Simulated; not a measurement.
input.yaml

```yaml
crystal:
  lattice:
    - [-3.1070652575, 2.5470403575, 2.3005944597]
    - [2.5470403575, -3.1070652575, 2.3005944597]
    - [5.7155354785, 5.7155354785, -3.3262810897]
  atoms:
    - { symbol: Rb, position: [0.9563079334, 0.0436920666, 1.0] }
    - { symbol: Rb, position: [0.7936920666, 0.2063079334, 0.5] }
hamiltonian:
  xc: lda
  pseudopotentials:
    kind: paw
    paw:
      Rb: "pseudopotentials/Rb.paw"
basis:
  ecutwfc: 420
  fft_grid_basis: typed
kpoints:
  mp_grid: { grid: [10, 10, 5], shift: [0, 0, 0] }
magnetization:
  spin_polarized: false
scf:
  occupations: { method: fermi_dirac, width: 0.1 }
  lower_state_search: "off"
output:
  stress: true
```

Terminal output

```
Warning: the record states the generating functional pbe (its physics header spells it `PBE`), which answers neither for hamiltonian.xc's functional nor for the lda family's — results may be inconsistent (PPs are generated against a specific XC)
Engine: dft, aarch64-unknown-linux-gnu
Pseudopotentials: kind: paw
Pseudopotential: Rb, paw, valence charge 9, recommended cutoff 420 eV (normal) 
Functional definition: SPW92
  exchange = slater_x
  correlation = pw_c
Crystal: 2 atoms, lattice volume = 138.161 Å³
Basis set: ecut = 420 eV, 2707 PW (Γ)
Bands: 13, of which v1, the nominal top of the filled ones, is band 9 counted from 1 (8 counted from 0)
Symmetry: 4 space group operations
Space group: C2/c (ITA 15), of the structure as read, at distance tolerance 5.2e-5 Å
k-points: 141 of 500
Non-local potential: Rb, projectors of the file, l = 0: 3, l = 1: 2, l = 2: 2
PAW form: soft (Blöchl's): semilocal exchange-correlation on the pseudo side does not see the compensation charge
PAW frozen core: Rb, regenerated for the run's functional, and the local potential with it (the file was generated under x = pbe(κ = 0.804, μ = 0.2195149727645171), c = pbe(β = 0.06672455060314922))
PAW one-centre angular grid: Rb, 110 points (default); XC on 64 Gauss nodes
Initial density: superposition of atomic densities (neutral atoms: chi_scale 0, normalization atom), corrected by the library's trained network
Initial wavefunctions: pseudopotential atomic-orbital guess
Functional: x = slater, c = lda
SCF iter   1: F=—  HF=-6341.516558 eV  |F-HF|=—  |Δ(HF+E_count)|=         —  Δρ=2.92e-3  dr2=4.89e-3  ethr=1.77e-3  ⟨swp⟩=6.9  Hψ=12063  notcnv=0
SCF iter   2: F=—  HF=-6341.515408 eV  |F-HF|=—  |Δ(HF+E_count)|=   1.15e-3  Δρ=1.50e-3  dr2=1.47e-3  ethr=2.72e-5  ⟨swp⟩=2.1  Hψ=3819  notcnv=0
SCF iter   3: F=—  HF=-6341.515184 eV  |F-HF|=—  |Δ(HF+E_count)|=   2.24e-4  Δρ=1.95e-4  dr2=1.14e-4  ethr=8.16e-6  ⟨swp⟩=2.2  Hψ=3104  notcnv=0
SCF iter   4: F=—  HF=-6341.515194 eV  |F-HF|=—  |Δ(HF+E_count)|=   1.00e-5  Δρ=1.31e-4  dr2=2.75e-5  ethr=6.31e-7  ⟨swp⟩=2.8  Hψ=3170  notcnv=0
SCF iter   5: F=—  HF=-6341.515194 eV  |F-HF|=—  |Δ(HF+E_count)|=   1.17e-7  Δρ=6.06e-5  dr2=6.81e-6  ethr=1.53e-7  ⟨swp⟩=1.0  Hψ=1833  notcnv=0
SCF iter   6: F=—  HF=-6341.515193 eV  |F-HF|=—  |Δ(HF+E_count)|=   1.15e-6  Δρ=8.09e-6  dr2=2.00e-7  ethr=3.78e-8  ⟨swp⟩=2.0  Hψ=2848  notcnv=0
SCF iter   7: F=-6341.515193 eV  HF=-6341.515193 eV  |F-HF|=1.47e-9  |Δ(HF+E_count)|=   6.09e-9  Δρ=1.83e-6  dr2=6.88e-9  ethr=5.56e-10  ⟨swp⟩=4.7  Hψ=6471  notcnv=0
SCF 1 converged in 7 iterations: F = -6341.515193 eV  dr2 = 6.88e-9
SCF converged after 7 iterations
Free energy (F): -6341.515193 eV
Harris-Foulkes:  -6341.515193 eV  (|F-HF|=1.47e-9)
Internal energy: -6341.456768 eV  (E = F + TS)
E sigma→0 (E₀):  -6341.485981 eV
Entropy (-TS):   -0.058425 eV (-29.212 meV/atom)
Fermi energy:    3.013154 eV
--- Per-component energies (eV) ---
  E_band       = -216.296336
  E_kinetic    = 383.011178
  E_local      = -1308.666670  (includes V_loc(G=0)·N_el)
  E_nonlocal   = 356.384650
  E_hartree    = 351.174270
  E_xc         = -255.607814
  E_vxc        = -269.469732  (∫ρ·V_xc dr)
  E_paw        = -5047.374979  (= ΣΔE_a)
  E_vpaw       = -79.902133  (= ΣTr[D̂ρ^β])
  E_aug_tail   = -0.000003  (compensation charges beyond the density's cutoff)
  E_ewald      = -820.919920
  E_core_change = 0.542518  (= ΣΔE_core)
  E_smearing   = -0.058425  (= −TS)
  E_closure    = -0.000000  (closes the sum)
  Σ components = -6341.515193   (vs F -6341.515193, Δ=0.00e0)
--- Stress (GPa, compression-positive) ---
        0.562489       0.038699       0.011071
        0.038699       0.562489       0.011071
        0.011071       0.011071       0.495026
  P = ⅓ Tr σ = 0.5400 GPa (5.400 kbar)
```

Timing: the run behind this (2 atoms in its input) took 6.3 s on 2 threads (processor not recorded). The program was a development build.
